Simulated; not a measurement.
Theory: DFT PBE, scalar-relativistic, plane waves, PAW. The final run on the 10-atom cell used 420 eV, a Γ-centred 6×6×6 mesh, 0.10 eV smearing and no spin polarisation.

Energies over the elements count from the elements' standard structures at the same level, with no fitted energy shifts.

Q: Give a relaxed trial structure of a trigonal metal with formula ZrInSe3, with a formation energy near −0.91 eV/atom and a density near 5.46 g/cm³, in a cell of 10 atoms.

A: ZrInSe3, space group R-3 (No. 148). Around Zr lie 6 Se at 2.68–2.74 Å; In is surrounded by 3 Se at 2.80 Å and 3 Se at 3.06 Å; around Se lie 2 Zr at 2.68–2.74 Å, 1 In at 2.80 Å and 1 In at 3.06 Å.

```cif
data_structure
_symmetry_space_group_name_H-M 'P 1'
_symmetry_Int_Tables_number 1
_cell_length_a 7.6386
_cell_length_b 7.6386
_cell_length_c 7.6386
_cell_angle_alpha 53.777
_cell_angle_beta 53.777
_cell_angle_gamma 53.777
_cell_volume 269.31
loop_
_atom_site_label
_atom_site_type_symbol
_atom_site_fract_x
_atom_site_fract_y
_atom_site_fract_z
_atom_site_occupancy
Zr1 Zr 0.84110 0.84110 0.84110 1
Zr2 Zr 0.15890 0.15890 0.15890 1
In1 In 0.63743 0.63743 0.63743 1
In2 In 0.36257 0.36257 0.36257 1
Se1 Se 0.96334 0.56846 0.21497 1
Se2 Se 0.21497 0.96334 0.56846 1
Se3 Se 0.56846 0.21497 0.96334 1
Se4 Se 0.03666 0.43154 0.78503 1
Se5 Se 0.78503 0.03666 0.43154 1
Se6 Se 0.43154 0.78503 0.03666 1
```

- Volume per atom: 26.93 Å³
- Density: 5.46 g/cm³
- Formation energy: −0.91 eV/atom
- Gap on the 6×6×6 mesh of the 10-atom cell: 0 eV (a metal)

It was reached by relaxing an invented guess, and it needn't be the stable form of this composition. Other answers may fit too; this one was computed.

The reference form of Se is held partly by dispersion forces, which this level lacks. A structure relaxed within its symmetry needn't be a true minimum.

Wall-clock times with 10 atoms in the input, where recorded: PBE single point, 68 s; PBE cell relaxation (2 runs), 2.9 to 14 min each. They ran on one thread of Intel Xeon at 2.5 GHz (Skylake/Cascade Lake). Launch command: `dft run input.yaml --threads 1 --pin off --max-ram 2560MiB --backend cpu --events-out ev --progress --plain --runs-dir out`. The times give a sense of scale, and aren't a controlled comparison. The hosts were shared with other jobs. The program was a development build.
